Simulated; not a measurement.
MgCl₂: start and end of a relaxation

The guess for MgCl₂ was made by a generator: ordered vacancies on the cation sites of caesium chloride (Fm-3m, No. 225) (occupants of the shared sites, in ratio, Mg: 1, vacant: 1). The dimensions are guesses.

start.cif

```cif
data_structure
_symmetry_space_group_name_H-M 'Fm-3m'
_symmetry_Int_Tables_number 225
_cell_length_a 6.2482
_cell_length_b 6.2482
_cell_length_c 6.2482
_cell_angle_alpha 90.000
_cell_angle_beta 90.000
_cell_angle_gamma 90.000
_cell_volume 243.93
loop_
_atom_site_label
_atom_site_type_symbol
_atom_site_symmetry_multiplicity
_atom_site_Wyckoff_symbol
_atom_site_fract_x
_atom_site_fract_y
_atom_site_fract_z
_atom_site_occupancy
Mg1 Mg 4 a 0.00000 0.00000 0.00000 1
Cl1 Cl 8 c 0.25000 0.75000 0.75000 1
```

All numbers below come from an electronic-structure code, DFT PBE, scalar-relativistic, plane waves, PAW. Cutoff 420 eV, Gaussian smearing, Γ-centred meshes. Cell and atoms relax on a converged mesh. The steps can't lower the symmetry of their start. No spin polarisation.

end.cif

```cif
data_structure
_symmetry_space_group_name_H-M 'Fm-3m'
_symmetry_Int_Tables_number 225
_cell_length_a 6.3719
_cell_length_b 6.3719
_cell_length_c 6.3719
_cell_angle_alpha 90.000
_cell_angle_beta 90.000
_cell_angle_gamma 90.000
_cell_volume 258.71
loop_
_atom_site_label
_atom_site_type_symbol
_atom_site_symmetry_multiplicity
_atom_site_Wyckoff_symbol
_atom_site_fract_x
_atom_site_fract_y
_atom_site_fract_z
_atom_site_occupancy
Mg1 Mg 4 a 0.00000 0.00000 0.00000 1
Cl1 Cl 8 c 0.25000 0.75000 0.75000 1
```

The symmetry stays Fm-3m (No. 225). The end has the fluorite type. The volume per atom grows by 6.1 %, from 20.3 to 21.6 Å³. The shortest distance goes from 2.71 Å (Mg–Cl) to 2.76 Å (Mg–Cl).

```yaml
Volume_per_atom: 21.56 Å³
Density: 2.44 g/cm³
Formation_energy: −1.575 eV/atom
Gap_on_the_6×6×6_mesh_of_the_3-atom_cell: 3.24 eV
```

Formation energies are uncorrected and refer to the elements' standard structures at the same level (Cl₂ as a molecule). It lies below the elements, which doesn't yet make it stable against other compounds or structures.

The last run used Gaussian smearing of 0.02 eV. A structure relaxed within its symmetry needn't be a true minimum. In all, the 3 runs took 7.8 s on 1 thread of Arm Neoverse V2 (shared host).
